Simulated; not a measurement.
Level of theory: DFT PBE, scalar-relativistic, plane waves, PAW. All cells share a 420 eV cutoff and Γ-centred k meshes spaced at most about 0.3 Å⁻¹ (about 0.25 or finer for metals, 2π included). No spin polarisation.

Each guess is relaxed in cell and atoms at zero pressure, on a coarse mesh first where it starts far from rest and then on a converged one. The steps can't lower the symmetry of the start, but it can rise. Energies are static (0 K, no zero-point motion).

Two unrelaxed guesses for Ge5S:

A.

```yaml
crystal:
  lattice:
    - [0.00000, 3.92214, 3.92214]
    - [3.92214, 0.00000, 3.92214]
    - [3.92214, 3.92214, 0.00000]
  atoms:
    - { symbol: Ge, position: [0.12500, 0.62500, 0.62500] }
    - { symbol: Ge, position: [0.62500, 0.62500, 0.62500] }
    - { symbol: Ge, position: [0.62500, 0.12500, 0.62500] }
    - { symbol: Ge, position: [0.62500, 0.62500, 0.12500] }
    - { symbol: Ge, position: [0.25000, 0.25000, 0.25000] }
    - { symbol: S, position: [0.00000, 0.00000, 0.00000] }
```

B.

```yaml
crystal:
  lattice:
    - [-2.68909, 2.68909, 3.97305]
    - [2.68909, -2.68909, 3.97305]
    - [2.68909, 2.68909, -3.97305]
  atoms:
    - { symbol: Ge, position: [0.50000, 0.50000, 0.50000] }
    - { symbol: Ge, position: [0.00000, 0.00000, 0.50000] }
    - { symbol: Ge, position: [0.50000, 0.00000, 0.00000] }
    - { symbol: Ge, position: [0.00000, 0.50000, 0.00000] }
    - { symbol: Ge, position: [0.00000, 0.00000, 0.00000] }
    - { symbol: S, position: [0.50000, 0.50000, 0.00000] }
```

Task: Where do they end, and which end is lower?

Result: B ends lower, by 176 meV/atom. A: F-43m at 20.1 Å³/atom → F-43m at 19.9 Å³/atom; B: I4/mmm at 19.2 Å³/atom → I4/mmm at 21.6 Å³/atom. Counting Ge atoms around S (those within 1.25 times the shortest such distance or 1.15 times the sum of covalent radii, 1.27 where that leaves under three; the shortest distance is added where it exceeds 1.18 times the sum of covalent radii), the end of A has S 16 from 3.2 Å and the end of B has S 8 from 2.8 Å. End of A. Conventional cell: a = 7.822 Å. Around Ge on a site of symmetry 3m lie 6 Ge at 2.76–2.77 Å, 3 S at 3.24 Å and 3 Ge at 3.24 Å; around Ge on a site of symmetry -43m lie 12 Ge at 3.24 Å and 4 S at 3.39 Å; S has 16 Ge at 3.24–3.39 Å (long against covalent radii, as for large ions). End of B. Conventional cell: a = 5.762 Å, c = 7.793 Å. Ge on a site of symmetry 2/m is surrounded by 2 S at 2.82 Å and 6 Ge at 2.82–2.88 Å; around Ge on a site of symmetry 4/mmm lie 8 Ge at 2.82 Å; around S lie 8 Ge at 2.82 Å.

Ends held by symmetry can be saddle points. Neither end is the lowest form computed: that has space group P-6m2 (No. 187) and lies 44 meV/atom below the better end. Even the lowest of the cells shown lies +0.29 eV/atom against the elements. Some structure types and database cells were kept out of the candidates from the start, so a known form may be missing.
